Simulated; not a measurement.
This trial cell of HfTi2S5 was written down by chemical analogy (P-3m1, No. 164). Its size is a guess.

```cif
data_structure
_symmetry_space_group_name_H-M 'P-3m1'
_symmetry_Int_Tables_number 164
_cell_length_a 3.5000
_cell_length_b 3.5000
_cell_length_c 14.9000
_cell_angle_alpha 90.000
_cell_angle_beta 90.000
_cell_angle_gamma 120.000
_cell_volume 158.07
loop_
_atom_site_label
_atom_site_type_symbol
_atom_site_symmetry_multiplicity
_atom_site_Wyckoff_symbol
_atom_site_fract_x
_atom_site_fract_y
_atom_site_fract_z
_atom_site_occupancy
Hf1 Hf 1 b 0.00000 0.00000 0.50000 1
Ti1 Ti 2 d 0.33333 0.66667 0.10500 1
S1 S 2 d 0.33333 0.66667 0.40300 1
S2 S 2 d 0.66667 0.33333 0.19100 1
S3 S 1 a 0.00000 0.00000 0.00000 1
```

Theory: DFT PBE, scalar-relativistic, plane waves, PAW. Cutoff 420 eV, Gaussian smearing, Γ-centred meshes. Cell and atoms relax first on a coarse mesh, the cell is then made exact in the group found at 0.06 to 0.08 Å, and last on a converged mesh; the steps can't lower the symmetry of their start. Collinear spin, starting moments Ti 1.0 (×2) μB; the moments died out early, so the last step has no spin.

A guess keeps its type if space group and coordination stay and the shape of the cell changes little (axis ratios within about 15 %, angles within 6°); the volume may change.

**Question.** Does this structure survive the relaxation?

**Answer.** It keeps its type. The symmetry stays P-3m1 (No. 164). The volume per atom grows by 12.3 %, from 19.8 to 22.2 Å³. The shortest distance goes from 2.39 Å (Ti–S) to 2.44 Å (Ti–S). The ratio c/a of the conventional cell changes by a factor of 1.07. Counting neighbours within 15 % of an atom's shortest distance, the start has Hf 6, S 3/6, Ti 6 and the end Hf 6, S 3/6, Ti 6.

The last run used a 12×12×2 mesh (in the run's order of axes) for its 8-atom cell and Gaussian smearing of 0.10 eV. Weakly bound directions are ill-defined at this level, which has no dispersion term. Spin–orbit coupling, which can matter for Hf, is left out. A later test with randomly moved atoms came back to the same energy, though modes that don't fit the test's cell weren't probed.

In counts of neighbours, a slash parts the counts of unlike sites.

Of two of the runs behind this (PBE cell relaxation; inputs of 8 atoms), the shorter needed 32 s of wall time and the longer 1.8 min, on one thread of Intel Xeon Platinum 8488C (Sapphire Rapids). Launch command: `dft run input.yaml --threads 1 --pin off --max-ram 2560MiB --backend cpu --events-out ev --progress --plain --runs-dir out`. The hosts were shared, and the program was a development build.
